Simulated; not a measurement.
# Ta3N: from a trial structure to a relaxed crystal

Method: DFT PBE, scalar-relativistic, plane waves, PAW. Cutoff 420 eV, Γ-centred k mesh, Gaussian smearing, no spin polarisation in the final step.

Ta3N was placed on the Na3As structure type (P6_3/mmc, No. 194), with N in place of As, Ta in place of Na, at a guessed volume.

```
Ta N
1.0
     4.40164    0.00000    0.00000
    -2.20082    3.81194    0.00000
     0.00000    0.00000    7.68978
Ta N
6 2
Direct
  0.00000 0.00000 0.25000
  0.00000 0.00000 0.75000
  0.33333 0.66667 0.58330
  0.66667 0.33333 0.08330
  0.33333 0.66667 0.91670
  0.66667 0.33333 0.41670
  0.33333 0.66667 0.25000
  0.66667 0.33333 0.75000
```

Cell and atoms relax at zero pressure; the relaxation can't lower the symmetry of the start. After a coarse first stage the cell is made exact in the group found at 0.06 Å.

Formation energies are uncorrected and refer to the elements' standard structures at the same level (N₂ as a molecule).

**Question.** Which crystal results?

**Answer.** It keeps P6_3/mmc (No. 194). The result has the Na3As structure. Conventional cell: a = 4.649 Å, c = 6.705 Å. Ta on Wyckoff site b (2 atoms of the primitive cell) has 3 N at 2.68 Å and 6 Ta at 3.00 Å (next Ta at 3.35 Å); around Ta on Wyckoff site f (4 atoms of the primitive cell) lie 1 N at 2.01 Å; around N lie 2 Ta at 2.01 Å.

```xyz
8
Lattice="4.6488 0.0000 0.0000 -2.3244 4.0260 0.0000 0.0000 0.0000 6.7050" Properties=species:S:1:pos:R:3 pbc="T T T"
Ta    0.0000    0.0000    1.6763
Ta    0.0000    0.0000    5.0288
Ta    0.0000    2.6840    3.6839
Ta    2.3244    1.3420    0.3314
Ta    0.0000    2.6840    6.3736
Ta    2.3244    1.3420    3.0211
N     0.0000    2.6840    1.6763
N     2.3244    1.3420    5.0288
```

**Question.** What are its volume, energy, density and gap?

**Answer.** The volume per atom is 15.69 Å³. The density is 14.74 g/cm³ and the energy over the elements is 0.38 eV/atom. The gap on the 12×12×6 mesh is 0 eV (a metal).

The final run used a 12×12×6 mesh on its 8-atom cell and 0.10 eV smearing. For metals, differences of a few meV/atom aren't resolved. Spin–orbit coupling is left out. A structure relaxed within its symmetry needn't be a true minimum. The steps took about 120 core-seconds in all.

Cost: 4 runs of about 2 core-minutes in all, on Intel Xeon 6975P-C (Granite Rapids) (shared hosts).